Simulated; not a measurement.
The calculation used an electronic-structure code, DFT PBE, scalar-relativistic, plane waves, PAW. All cells share a 420 eV cutoff and Γ-centred k meshes spaced at most about 0.3 Å⁻¹ (about 0.25 or finer for metals, 2π included). No spin polarisation.

These are static total energies at zero pressure.

Two relaxed structures of TeWS₄:

A. Space group P-6m2 (No. 187), hexagonal, a = 7.722 Å, c = 2.898 Å. Te is surrounded by 2 Te at 2.90 Å; W has 6 S at 2.37 Å and 2 W at 2.90 Å; S on a site of symmetry -6m2 is surrounded by 8 S at 2.90–2.96 Å; around S on a site of symmetry mm2 lie 2 W at 2.37 Å and 4 S at 2.90–2.96 Å.

B. Space group Cmmm (No. 65), orthorhombic, a = 8.413 Å, b = 8.483 Å, c = 3.852 Å. Around Te lie 6 S at 2.66–2.76 Å; W has 6 S at 2.37–2.43 Å; around S on a site of symmetry m2m lie 2 W at 2.43 Å, 1 Te at 2.76 Å and 1 S at 2.96 Å; around S on a site of symmetry 2mm lie 1 W at 2.37 Å and 2 Te at 2.66 Å.

Question: Which is lower in energy, and by how much?

Answer: B is lower, by 226 meV/atom. A has space group P-6m2 (No. 187), 24.9 Å³/atom and no gap on its mesh; B has space group Cmmm (No. 65), 22.9 Å³/atom and no gap. Counting S atoms around Te and W (those within 1.25 times the shortest such distance or 1.15 times the sum of covalent radii, 1.27 where that leaves under three; the shortest distance is added where it exceeds 1.18 times the sum of covalent radii), A has Te 15 from 4.1 Å, W 6 and B has Te 6, W 6. A holds Te–Te chains (shortest 2.90 Å); in B the shortest Te–Te distance is 3.85 Å. Both come from invented guesses.

No dispersion correction is applied, so the spacing and binding between layers, chains or molecules are poorly described (P-6m2), and this can change margins and order among such cells. These runs have no spin–orbit coupling, which can matter for Te and W. Cells relaxed within their symmetry can be saddle points.
